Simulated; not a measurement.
## What a trial cell of Cu6Ru relaxes into

Computed with DFT PBE, scalar-relativistic, plane waves, PAW. Cutoff 420 eV, Gaussian smearing, Γ-centred meshes. Cell and atoms relax first on a coarse mesh, the cell is then made exact in the group found at 0.06 to 0.08 Å, and last on a converged mesh; the steps can't lower the symmetry of their start. No spin polarisation.

The guess for Cu6Ru was made by a generator: random cell by space group and Wyckoff sites (F-43m, No. 216). Its size is a rough estimate.

Space group F-43m (No. 216). a = 7.148 Å, b = 7.148 Å, c = 7.148 Å, α = 90.00°, β = 90.00°, γ = 90.00°
| atom | site | symmetry | x | y | z |
| --- | --- | --- | --- | --- | --- |
| Cu | 24f | 2.mm | 0.7965 | 0.0000 | 0.0000 |
| Ru | 4c | -43m | 0.2500 | 0.2500 | 0.2500 |

The zero of energy is the elements' standard structures at the same level; no fitted shifts are applied.

Problem. Describe the relaxed structure.

Solution. The symmetry goes from F-43m (No. 216) to Fm-3m (No. 225). The volume per atom grows by 4.5 %, from 13.0 to 13.6 Å³. The shortest distance goes from 2.06 Å (Cu–Cu) to 2.56 Å (Cu–Ru and Cu–Cu). The end is written in a standard setting, so origin, axes and order of atoms can differ from the start's. Conventional cell: a = 7.253 Å. Cu has 2 Ru at 2.56 Å and 8 Cu at 2.56 Å; around Ru lie 12 Cu at 2.56 Å.

```
Cu Ru
1.0
     0.00000    3.62673    3.62673
     3.62673    0.00000    3.62673
     3.62673    3.62673    0.00000
Cu Ru
6 1
Direct
  0.50000 0.00000 0.00000
  0.00000 0.50000 0.50000
  0.00000 0.50000 0.00000
  0.50000 0.00000 0.50000
  0.00000 0.00000 0.50000
  0.50000 0.50000 0.00000
  0.00000 0.00000 0.00000
```

Problem. How does it come out in energy, and is it a metal?

Solution. The energy over the elements is +0.30 eV/atom and the gap on the 8×8×8 mesh of the 7-atom cell is 0 eV (a metal).

A positive value: parting into the elements would lower its energy.

The last run used Gaussian smearing of 0.10 eV. Symmetry constrained the relaxation, so the result can be a saddle point. Another cell of the same search, in P-3m1, lies 254 meV/atom lower, so this cell isn't the stable form at this level.

Wall-clock times, where recorded: PBE single point (7 atoms), 12 s; PBE cell relaxation (3 runs, 7 to 14 atoms), 19 s to 1.7 min each. They ran on one thread of Intel Xeon 6975P-C (Granite Rapids). Launch command: `dft run input.yaml --threads 1 --pin off --max-ram 2560MiB --backend cpu --events-out ev --progress --plain --runs-dir out`. This isn't a like-for-like benchmark. The hosts were shared, so the times are rough. The program was a development build.
